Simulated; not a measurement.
input.yaml:

```yaml
crystal:
  lattice:
    - [3.8006119022, 0.0, 0.0]
    - [0.0, 3.8006119022, 0.0]
    - [0.0, 0.0, 3.8006119022]
  atoms:
    - { symbol: Th, position: [0.0, 0.0, 0.0] }
    - { symbol: Te, position: [0.5, 0.5, 0.5] }
basis:
  ecutwfc: 420
  ecutrho_ratio: 4
kpoints:
  mp_grid: { grid: [10, 10, 10] }
hamiltonian:
  xc: pbe
scf:
  occupations: { method: gaussian, width: 0.05 }
output:
  forces: true
  stress: true
  eigenvalues: true
  populations: true
  hubbard: { sites: [{ species: Th, l: f }] }
magnetization:
  noncollinear: true
  spin_orbit: true
```

Launched as:
```sh
dft run input.yaml --threads 4 --pin off --max-ram 8192MiB --backend cpu --events-out ev --progress --plain --runs-dir out
```

The start was a prototype's sites filled with these elements; the Crystallography Open Database holds the compound in this structure.

**Question.** Before reading the output: what should come out?

**Answer.** Pressure 3.6 GPa, gap on the mesh zero (metallic) (PBE+SOC).

**Question.** About how long does the run take on 4 threads of Intel(R) Xeon(R) Platinum 8488C (Sapphire Rapids) (shared host), and how much memory does it need?

**Answer.** About 6.5 s, with a peak of 0.75 GiB.

Output, machine lines left out:

```
Pseudopotentials: kind: paw_fr
Pseudopotential: Th, paw_fr, valence charge 12, recommended cutoff 420 eV (normal), Th.paw#standard-fr
Pseudopotential: Te, paw_fr, valence charge 16, recommended cutoff 420 eV (normal), Te.paw#standard-fr
Crystal: 2 atoms, lattice volume = 54.899 Å³
Basis set: ecut = 420 eV, 1045 PW (Γ), exchange–correlation on 54×54×54 points (8 copies of the dense FFT grid, shifted against one another)
Bands: 36, of which v1, the nominal top of the filled ones, is band 28 counted from 1 (27 counted from 0)
Symmetry: 48 space group operations + 48 with time reversal
Magnetic group: BNS 221.93 (UNI 1595), of the structure as read, at distance tolerance 3.8e-5 Å
k-points: 56 of 1000
Projection manifold: j_resolved (fully-relativistic pseudo-atomic orbitals)
Initial density: superposition of atomic densities (chi_scale 0.1, normalization cell, long waves kept (reshape's long-wave potential 0.00 eV rms))
Initial wavefunctions: pseudopotential atomic-orbital guess
Functional: x = pbe(κ = 0.804, μ = 0.21951), c = pbe(β = 0.06672)
```

```
SCF iter   1: F=—  HF=-20292.450250 eV  |F-HF|=—  |Δ(HF+E_count)|=         —  Δρ=3.96e-2  dr2=2.02e0  dr2_m=0.00e0 (ungated)  |M|=0.00e0 ∫|m|=0.00e0 μB
SCF iter   2: F=—  HF=-20292.036068 eV  |F-HF|=—  |Δ(HF+E_count)|=   4.14e-1  Δρ=2.63e-2  dr2=7.83e-1  dr2_m=0.00e0 (ungated)  |M|=0.00e0 ∫|m|=0.00e0 μB
SCF iter   3: F=—  HF=-20291.780425 eV  |F-HF|=—  |Δ(HF+E_count)|=   2.56e-1  Δρ=6.00e-3  dr2=2.18e-2  dr2_m=0.00e0 (ungated)  |M|=0.00e0 ∫|m|=0.00e0 μB
SCF iter   4: F=—  HF=-20291.772299 eV  |F-HF|=—  |Δ(HF+E_count)|=   8.13e-3  Δρ=1.17e-3  dr2=7.23e-4  dr2_m=0.00e0 (ungated)  |M|=0.00e0 ∫|m|=0.00e0 μB
SCF iter   5: F=—  HF=-20291.772313 eV  |F-HF|=—  |Δ(HF+E_count)|=   1.37e-5  Δρ=2.57e-4  dr2=3.48e-5  dr2_m=0.00e0 (ungated)  |M|=0.00e0 ∫|m|=0.00e0 μB
SCF iter   6: F=—  HF=-20291.772318 eV  |F-HF|=—  |Δ(HF+E_count)|=   5.28e-6  Δρ=4.44e-5  dr2=1.35e-6  dr2_m=0.00e0 (ungated)  |M|=0.00e0 ∫|m|=0.00e0 μB
SCF iter   7: F=-20291.772318 eV  HF=-20291.772318 eV  |F-HF|=8.65e-9  |Δ(HF+E_count)|=   1.65e-7  Δρ=7.59e-6  dr2=3.48e-8  dr2_m=0.00e0 (ungated)  |M|=0.00e0 ∫|m|=0.00e0 μB
```

```
SCF 1 converged in 7 iterations: F = -20291.772318 eV  dr2 = 3.48e-8
SCF converged after 7 iterations
Magnetization: |M| = 0.0000 μB,  M = (+0.0000, +0.0000, +0.0000) μB
Absolute magnetization: 0.0000 μB (∫|m|)
  site 0: m = (+0.0000, +0.0000, +0.0000) μB, |m| = 0.0000 μB  (R = 1.36 Å)
  site 1: m = (+0.0000, +0.0000, +0.0000) μB, |m| = 0.0000 μB  (R = 1.36 Å)
Free energy (F): -20291.772318 eV
E sigma→0 (E₀):  -20291.771706 eV
Entropy (-TS):   -0.001225 eV (-0.612 meV/atom)
Fermi energy:    16.083733 eV
--- Per-component energies (eV) ---
  E_band       = -166.525758
  E_kinetic    = 411.603239
  E_local      = -1320.574422  (includes V_loc(G=0)·N_el)
  E_nonlocal   = -154.444417
  E_hartree    = 804.865357
  E_xc         = -516.495955
  E_vxc        = -285.014432  (∫ρ·V_xc dr)
  E_paw        = -16783.387623  (= ΣΔE_a)
  E_vpaw       = -427.821014  (= ΣTr[D̂ρ^β])
  E_aug_tail   = -0.000163  (compensation charges beyond the density's cutoff)
  E_ewald      = -2733.337109
  E_smearing   = -0.001225  (= −TS)
--- Forces (eV/Å), atoms counted from 1 ---
  atom   1  Th     0.00000000     0.00000000     0.00000000
  atom   2  Te     0.00000000     0.00000000     0.00000000
--- Stress (GPa, compression-positive) ---
        3.644550       0.000000       0.000000
        0.000000       3.644550       0.000000
        0.000000       0.000000       3.644550
  P = ⅓ Tr σ = 3.6445 GPa (36.445 kbar)
--- Löwdin populations: 2 sites ---
  site symbol       q [e]
     0     Th     12.2082
     1     Te     15.7131
--- Occupation matrices: 1 shell (Löwdin-built; ε = 2.00e-2, provisional) ---
  Th0 f_5F spinor Tr n = 0.4988  λ = 0.018 0.018 0.018 0.018 0.018 0.018 0.041 0.041 0.043 0.043 0.043 0.043 0.068 0.068
```

Absolute energies hang on the potentials; compare differences alone.
